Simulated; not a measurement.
Theory: DFT PBE, scalar-relativistic, plane waves, PAW. Several structures of SbO4 were relaxed, and the powder pattern of one of them was computed from 10° to 70° in 2θ (λ = 1.5406 Å; lines under 1 % are left out).

Cu Kα1 powder pattern (kinematic, no thermal factors).
| 2θ (°) | relative intensity |
| --- | --- |
| 18.80 | 8 |
| 19.32 | 100 |
| 21.09 | 43 |
| 21.17 | 75 |
| 23.23 | 61 |
| 27.09 | 7 |
| 28.75 | 15 |
| 29.16 | 5 |
| 31.41 | 12 |
| 32.93 | 19 |
| 34.93 | 20 |
| 35.64 | 19 |
| 36.27 | 5 |
| 37.00 | 59 |
| 37.15 | 30 |
| 38.14 | 3 |
| 39.23 | 11 |
| 39.43 | 9 |
| 40.85 | 27 |
| 43.10 | 15 |
| 43.39 | 21 |
| 43.84 | 2 |
| 44.95 | 2 |
| 46.69 | 30 |
| 47.48 | 3 |
| 48.72 | 16 |
| 49.19 | 3 |
| 49.62 | 2 |
| 50.25 | 2 |
| 51.09 | 16 |
| 53.33 | 4 |
| 53.52 | 5 |
| 54.03 | 12 |
| 54.15 | 2 |
| 54.48 | 3 |
| 55.14 | 1 |
| 55.87 | 10 |
| 56.98 | 6 |
| 57.94 | 6 |
| 58.22 | 2 |
| 58.70 | 7 |
| 59.55 | 2 |
| 59.63 | 10 |
| 59.91 | 6 |
| 60.47 | 5 |
| 60.76 | 10 |
| 62.40 | 11 |
| 62.58 | 12 |
| 64.26 | 5 |
| 64.65 | 2 |
| 64.79 | 2 |
| 65.28 | 4 |
| 65.56 | 2 |
| 66.44 | 7 |
| 66.87 | 7 |
| 67.46 | 3 |
| 69.06 | 2 |
| 69.71 | 3 |
| 69.73 | 3 |

**Question.** Which structure gives it?
A.

```cif
data_structure
_symmetry_space_group_name_H-M 'Pnnm'
_symmetry_Int_Tables_number 58
_cell_length_a 5.1206
_cell_length_b 10.5037
_cell_length_c 2.9592
_cell_angle_alpha 90.000
_cell_angle_beta 90.000
_cell_angle_gamma 90.000
_cell_volume 159.16
loop_
_atom_site_label
_atom_site_type_symbol
_atom_site_symmetry_multiplicity
_atom_site_Wyckoff_symbol
_atom_site_fract_x
_atom_site_fract_y
_atom_site_fract_z
_atom_site_occupancy
Sb1 Sb 2 a 0.50000 0.50000 0.50000 1
O1 O 4 g 0.07518 0.55102 0.50000 1
O2 O 4 g 0.44645 0.37656 0.00000 1
```

B.

```cif
data_structure
_symmetry_space_group_name_H-M 'P6/mmm'
_symmetry_Int_Tables_number 191
_cell_length_a 4.2770
_cell_length_b 4.2770
_cell_length_c 3.6644
_cell_angle_alpha 90.000
_cell_angle_beta 90.000
_cell_angle_gamma 120.000
_cell_volume 58.05
loop_
_atom_site_label
_atom_site_type_symbol
_atom_site_symmetry_multiplicity
_atom_site_Wyckoff_symbol
_atom_site_fract_x
_atom_site_fract_y
_atom_site_fract_z
_atom_site_occupancy
Sb1 Sb 1 a 0.00000 0.00000 0.00000 1
O1 O 4 h 0.33333 0.66667 0.67943 1
```

C.

```cif
data_structure
_symmetry_space_group_name_H-M 'Cmmm'
_symmetry_Int_Tables_number 65
_cell_length_a 5.6911
_cell_length_b 8.4199
_cell_length_c 9.1789
_cell_angle_alpha 90.000
_cell_angle_beta 90.000
_cell_angle_gamma 90.000
_cell_volume 439.84
loop_
_atom_site_label
_atom_site_type_symbol
_atom_site_symmetry_multiplicity
_atom_site_Wyckoff_symbol
_atom_site_fract_x
_atom_site_fract_y
_atom_site_fract_z
_atom_site_occupancy
Sb1 Sb 4 j 0.50000 0.32021 0.50000 1
O1 O 8 m 0.25000 0.25000 0.35971 1
O2 O 8 p 0.39368 0.11677 0.00000 1
```

D.

```cif
data_structure
_symmetry_space_group_name_H-M 'C2/c'
_symmetry_Int_Tables_number 15
_cell_length_a 9.0278
_cell_length_b 5.0082
_cell_length_c 5.9221
_cell_angle_alpha 90.000
_cell_angle_beta 100.861
_cell_angle_gamma 90.000
_cell_volume 262.96
loop_
_atom_site_label
_atom_site_type_symbol
_atom_site_symmetry_multiplicity
_atom_site_Wyckoff_symbol
_atom_site_fract_x
_atom_site_fract_y
_atom_site_fract_z
_atom_site_occupancy
Sb1 Sb 4 e 0.00000 0.56332 0.25000 1
O1 O 8 f 0.73287 0.24822 0.38772 1
O2 O 8 f 0.93235 0.27437 0.01872 1
```

**Answer.** C. Its strongest line, at 2θ = 19.32°, has d = λ/(2 sin θ) = 4.589 Å and is the (0 0 2) reflection of the conventional Cmmm cell with a = 5.691 Å, b = 8.420 Å, c = 9.179 Å. The others have their strongest lines at 16.9° (A); 34.4° (B); 20.3° (D).

The cells needn't be stable.
